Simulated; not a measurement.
Computed with DFT PBE, scalar-relativistic, plane waves, PAW. All cells share a 420 eV cutoff and Γ-centred k meshes spaced at most about 0.3 Å⁻¹ (about 0.25 or finer for metals, 2π included). No spin polarisation in the final relaxations.

Temperature and zero-point effects are left out.

Two forms of Si3Sn were relaxed alike.

A.

Space group Pm-3m (No. 221). a = 4.204 Å, b = 4.204 Å, c = 4.204 Å, α = 90.00°, β = 90.00°, γ = 90.00°
```json
{"atom": "Si", "site": "3c", "symmetry": "4/mm.m", "x": "0.5000", "y": "0.0000", "z": "0.5000"}
{"atom": "Sn", "site": "1a", "symmetry": "m-3m", "x": "0.0000", "y": "0.0000", "z": "0.0000"}
```

B.

Space group P-6m2 (No. 187). a = 3.569 Å, b = 3.569 Å, c = 7.139 Å, α = 90.00°, β = 90.00°, γ = 120.00°
```tsv
atom	site	symmetry	x	y	z
Si	2h	3m.	0.3333	0.6667	0.6954
Si	1f	-6m2	0.6667	0.3333	0.5000
Sn	1e	-6m2	0.6667	0.3333	0.0000
```

Problem. Which would you expect to be lower, and how large is the difference?

Solution. B is lower, by 258 meV/atom. A has the Cu3Au (L1_2) type, space group Pm-3m (No. 221), 18.6 Å³/atom and no gap on its mesh; B has space group P-6m2 (No. 187), 19.7 Å³/atom and no gap. Counting Si atoms around Sn (those within 1.25 times the shortest such distance or 1.15 times the sum of covalent radii; a plus sign parts nearer from farther groups; the shortest distance is added where it is long for a bond), A has Sn 12 from 3.0 Å and B has Sn 6+2 from 3.0 Å. The lower one is the more open, so pressure narrows the difference. Even the lower one lies +0.37 eV/atom against the reference forms of the elements (uncorrected), so neither is stable at this level. In A, Si has 4 Sn at 2.97 Å and 8 Si at 2.97 Å; Sn is surrounded by 12 Si at 2.97 Å. In B, around Si on a site of symmetry 3m lie 3 Si at 2.49 Å, 1 Si at 2.79 Å and 3 Sn at 3.00 Å; Si on a site of symmetry -6m2 has 6 Si at 2.49 Å, 6 Si at 3.57 Å and 2 Sn at 3.57 Å; around Sn lie 6 Si at 3.00 Å, 6 Sn at 3.57 Å and 2 Si at 3.57 Å. Both come from invented guesses.

Cells relaxed within their symmetry can be saddle points.

Of two of the runs behind this (PBE cell relaxation; inputs of 4 atoms), the shorter took 34 s of wall time and the longer 2.4 min, on one thread of Intel Xeon Platinum 8259CL (Skylake/Cascade Lake). Launch command: `dft run input.yaml --threads 1 --pin off --max-ram 2560MiB --backend cpu --events-out ev --progress --plain --runs-dir out`. The hosts were shared, so the times are rough. The program was a development build.
